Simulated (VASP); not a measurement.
## VASP inputs for CsCl (strained rocksalt)

INCAR

```
LREAL = .FALSE.
ISIF = 2
NBANDS = 15
NELM = 120
ALGO = Normal
SIGMA = 0.01
LWAVE = .FALSE.
ENCUT = 520
EDIFF = 1E-7
LASPH = .TRUE.
LCHARG = .FALSE.
NSW = 0
METAGGA = R2SCAN
ISMEAR = 0
PREC = Accurate
IBRION = -1
```

KPOINTS

```
KPOINTS created by Atomic Simulation Environment
0
Gamma
6 6 6
0 0 0
```

KPOINTS_OPT

```
special points
7
Reciprocal
0.0000000000 0.0000000000 0.0000000000 1
0.5000000000 0.0000000000 0.5000000000 1
0.6250000000 0.2500000000 0.6250000000 1
0.3750000000 0.3750000000 0.7500000000 1
0.5000000000 0.5000000000 0.5000000000 1
0.5000000000 0.2500000000 0.7500000000 1
0.0000000000 0.5000000000 0.5000000000 1
```

POSCAR

```
Cs Cl
 1.0000000000000000
     0.0284157398000000    3.5131940610000001    3.5131940610000001
     3.5131940610000001    0.0284157398000000    3.5131940610000001
     3.5131940610000001    3.5131940610000001    0.0284157398000000
 Cs  Cl
   1   1
Cartesian
  0.0000000000000000  0.0000000000000000  0.0000000000000000
  3.5274019309000018  3.5274019309000018  3.5274019309000018
```

VASP ran with the recommended PBE PAW datasets (16 valence electrons in the cell).

Problem. Estimate the main results of this run.

Solution. gap between bands v and c 5.48 eV; least direct gap 5.50 eV; pressure 0.1 GPa.

Band v is the last that the valence electrons fill when counted band by band, and c is the next. Levels in eV from the top of v:

```tsv
point	v−1	v	c	c+1
Γ	-0.02	-0.02	5.48	7.52
X	0.00	0.00	5.90	8.11
K	-0.17	-0.03	6.61	8.40
L	-0.36	-0.36	7.39	8.23
W	-0.03	-0.03	7.31	7.32
```

Timing: the r2SCAN single point behind this (2 atoms in its input) needed 5 min (wall time) on one MPI rank of Intel Xeon Platinum 8488C. The command was `mpirun -np 1 vasp_std`. The host was shared, so the time is rough.
